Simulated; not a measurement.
The calculation used DFT PBE, scalar-relativistic, plane waves, PAW. All cells share a 420 eV cutoff and Γ-centred k meshes spaced at most about 0.3 Å⁻¹ (about 0.25 or finer for metals, 2π included). No spin polarisation.

These are static total energies at zero pressure.

Two relaxed structures of Si2C3:

1.

```xyz
10
Lattice="2.7744 0.0000 0.0000 -1.3872 2.4027 0.0000 0.0000 0.0000 13.9081" Properties=species:S:1:pos:R:3 pbc="T T T"
Si    0.0000    0.0000    0.0000
Si    0.0000    0.0000    4.8712
Si    0.0000    0.0000    9.0368
Si    0.0000    1.6018    6.9540
C     0.0000    0.0000    1.9608
C     0.0000    0.0000   11.9473
C     0.0000    1.6018    2.4662
C     0.0000    1.6018    4.0102
C     0.0000    1.6018    9.8979
C     0.0000    1.6018   11.4419
```

2.

```xyz
10
Lattice="2.7673 0.0000 0.0000 -1.3837 2.3966 0.0000 0.0000 0.0000 13.9332" Properties=species:S:1:pos:R:3 pbc="T T T"
Si    1.3837    0.7989   11.3855
Si    1.3837    0.7989    0.0000
Si    1.3837    0.7989    2.5477
Si    0.0000    1.5977    6.9666
C     1.3837    0.7989    4.5073
C     1.3837    0.7989    9.4259
C     0.0000    1.5977    8.9588
C     0.0000    1.5977   12.2110
C     0.0000    1.5977    1.7222
C     0.0000    1.5977    4.9744
```

**Question.** Which placement of the atoms is lower in energy, and by how much?

**Answer.** Cell 1 is lower, by 44 meV/atom. The two share one framework of sites and differ in which element sits where. Cell 1 has space group P-6m2 (No. 187), 9.3 Å³/atom and no gap on its mesh; cell 2 has space group P-6m2 (No. 187), 9.2 Å³/atom and no gap. Counting C atoms around Si (those within 1.25 times the shortest such distance or 1.15 times the sum of covalent radii, 1.27 where that leaves under three; the shortest distance is added where it exceeds 1.18 times the sum of covalent radii; a slash parts the counts of unlike sites), cell 1 has Si 2/2 from 2.9 Å/3 and cell 2 has Si 2/4/6 from 2.3 Å. Cell 1 holds C–C nets (shortest 1.54 Å); cell 2 holds Si–Si units of three or more atoms (shortest 2.55 Å) and C–C nets (shortest 1.66 Å). Even the lower one lies +0.69 eV/atom against the reference forms of the elements (uncorrected), so neither is stable at this level. Both come from invented guesses. The lowest form computed isn't among them: it has Si and C ordered on diamond sites, space group R3m (No. 160), 9.6 Å³/atom and lies 0.54 eV/atom below the best shown.
